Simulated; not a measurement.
Input

```yaml
crystal:
  lattice:
    - [0.0, 2.8557745346, 2.8557745346]
    - [2.8557745346, 0.0, 2.8557745346]
    - [2.8557745346, 2.8557745346, 0.0]
  atoms:
    - { symbol: Mo, position: [0.125, 0.125, 0.125] }
    - { symbol: Mo, position: [0.875, 0.875, 0.875] }
hamiltonian:
  xc: blyp
  pseudopotentials:
    kind: paw
    paw:
      Mo: "pseudopotentials/Mo.paw"
basis:
  ecutwfc: 420
  fft_grid_basis: typed
kpoints:
  mp_grid: { grid: [11, 11, 11], shift: [0, 0, 0] }
magnetization:
  spin_polarized: false
scf:
  occupations: { method: fermi_dirac, width: 0.1 }
  lower_state_search: "off"
output:
  stress: true
  write_density: true
  write_potential: true
  elf: true
  volumetric_format: npy
```

Output

```
Engine: dft, x86_64-unknown-linux-gnu
Pseudopotentials: kind: paw
Pseudopotential: Mo, paw, valence charge 14, recommended cutoff 420 eV (normal) 
Functional definition: BLYP
  parameter beta = 0.0042
  parameter a = 0.04918
  parameter b = 0.132
  parameter c = 0.2533
  parameter d = 0.349
  exchange = b88_x(beta = beta)
  correlation = lyp_c(a = a, b = b, c = c, d = d)
Crystal: 2 atoms, lattice volume = 46.580 Å³
Basis set: ecut = 420 eV, 941 PW (Γ), exchange–correlation on 54×54×54 points (8 copies of the dense FFT grid, shifted against one another)
Bands: 18, of which v1, the nominal top of the filled ones, is band 14 counted from 1 (13 counted from 0)
Symmetry: 48 space group operations
Space group: Fd-3m (ITA 227), of the structure as read, at distance tolerance 3.6e-5 Å
k-points: 56 of 1331
Non-local potential: Mo, projectors of the file, l = 0: 3, l = 1: 2, l = 2: 2, l = 3: 1
PAW form: soft (Blöchl's): semilocal exchange-correlation on the pseudo side does not see the compensation charge
PAW frozen core: Mo, regenerated for the run's functional, and the local potential with it (the file was generated under x = pbe(κ = 0.804, μ = 0.2195149727645171), c = pbe(β = 0.06672455060314922))
PAW one-centre angular grid: Mo, 590 points (default); XC on 64 Gauss nodes
Initial density: superposition of atomic densities (neutral atoms: chi_scale 0, normalization atom), corrected by the library's trained network
Initial wavefunctions: pseudopotential atomic-orbital guess
Functional: x = b88, c = lyp
SCF iter   1: F=—  HF=-9934.753168 eV  |F-HF|=—  |Δ(HF+E_count)|=         —  Δρ=9.58e-3  dr2=5.61e-2  ethr=1.77e-3  ⟨swp⟩=5.2  Hψ=4624  notcnv=0
SCF iter   2: F=—  HF=-9934.746394 eV  |F-HF|=—  |Δ(HF+E_count)|=   6.77e-3  Δρ=5.58e-3  dr2=2.01e-2  ethr=2.00e-4  ⟨swp⟩=1.0  Hψ=1456  notcnv=0
SCF iter   3: F=—  HF=-9934.743177 eV  |F-HF|=—  |Δ(HF+E_count)|=   3.22e-3  Δρ=1.15e-3  dr2=9.35e-4  ethr=7.19e-5  ⟨swp⟩=2.0  Hψ=1349  notcnv=0
SCF iter   4: F=—  HF=-9934.743353 eV  |F-HF|=—  |Δ(HF+E_count)|=   1.76e-4  Δρ=2.87e-4  dr2=4.10e-5  ethr=3.34e-6  ⟨swp⟩=2.1  Hψ=1305  notcnv=0
SCF iter   5: F=—  HF=-9934.743398 eV  |F-HF|=—  |Δ(HF+E_count)|=   4.47e-5  Δρ=5.92e-5  dr2=1.39e-6  ethr=1.46e-7  ⟨swp⟩=2.0  Hψ=1336  notcnv=0
SCF iter   6: F=-9934.743401 eV  HF=-9934.743401 eV  |F-HF|=2.45e-7  |Δ(HF+E_count)|=   3.61e-6  Δρ=1.33e-5  dr2=5.81e-8  ethr=3.57e-10  ⟨swp⟩=9.8  Hψ=7020  notcnv=0
SCF 1 converged in 6 iterations: F = -9934.743401 eV  dr2 = 5.81e-8
SCF converged after 6 iterations
Free energy (F): -9934.743401 eV
Harris-Foulkes:  -9934.743401 eV  (|F-HF|=2.45e-7)
Internal energy: -9934.654187 eV  (E = F + TS)
E sigma→0 (E₀):  -9934.698794 eV
Entropy (-TS):   -0.089214 eV (-44.607 meV/atom)
Fermi energy:    12.981045 eV
--- Per-component energies (eV) ---
  E_band       = -309.120825
  E_kinetic    = 885.301513
  E_local      = -2560.678459  (includes V_loc(G=0)·N_el)
  E_nonlocal   = 295.014589
  E_hartree    = 904.210479
  E_xc         = -358.298980
  E_vxc        = -445.818824  (∫ρ·V_xc dr)
  E_paw        = -6438.523705  (= ΣΔE_a)
  E_vpaw       = -291.362762  (= ΣTr[D̂ρ^β])
  E_aug_tail   = 0.000060  (compensation charges beyond the density's cutoff)
  E_ewald      = -2661.856583
  E_core_change = 0.176900  (= ΣΔE_core)
  E_smearing   = -0.089214  (= −TS)
  E_closure    = 0.000000  (closes the sum)
  Σ components = -9934.743401   (vs F -9934.743401, Δ=0.00e0)
--- Stress (GPa, compression-positive) ---
        4.226715       0.000000      -0.000000
        0.000000       4.226715      -0.000000
       -0.000000       0.000000       4.226715
  P = ⅓ Tr σ = 4.2267 GPa (42.267 kbar)
--- Band table (eV; the first three rows and the last of 56) ---
  k-point 0: bands = ["-47.4837", "-46.8344", "-21.8595", "-21.8595", "-21.8595", "-20.7937", "-20.7937", "-20.7937", "8.3513", "10.8170", "10.8170", "11.6665", "11.6665", "11.6665", "14.2321", "14.2321", "14.2321", "17.2349"]
  k-point 1: bands = ["-47.4742", "-46.8445", "-21.8705", "-21.8705", "-21.8588", "-20.7945", "-20.7818", "-20.7818", "8.4970", "10.7465", "10.7465", "11.6567", "11.7963", "11.7963", "14.0544", "14.2066", "14.2066", "17.2180"]
  k-point 2: bands = ["-47.4470", "-46.8734", "-21.8990", "-21.8990", "-21.8572", "-20.7962", "-20.7510", "-20.7510", "8.9093", "10.6572", "10.6572", "11.6460", "11.9999", "11.9999", "13.6106", "14.2035", "14.2035", "17.1562"]
  k-point 55: bands = ["-47.1945", "-47.1340", "-22.1262", "-22.0966", "-21.4021", "-21.2476", "-20.5414", "-20.5150", "9.9185", "10.0504", "11.6992", "12.0130", "12.6928", "13.0876", "13.2069", "13.3721", "16.8758", "17.1283"]
```

Command:

```sh
dft run input.yaml --threads 2 --pin off --max-ram 5120MiB --backend cpu --events-out ev --progress --plain --runs-dir out
```

On 2 threads of AMD EPYC 9R45 (Zen 5) (shared host) this took about 0.9 s of wall time and 1.4 s of CPU time.
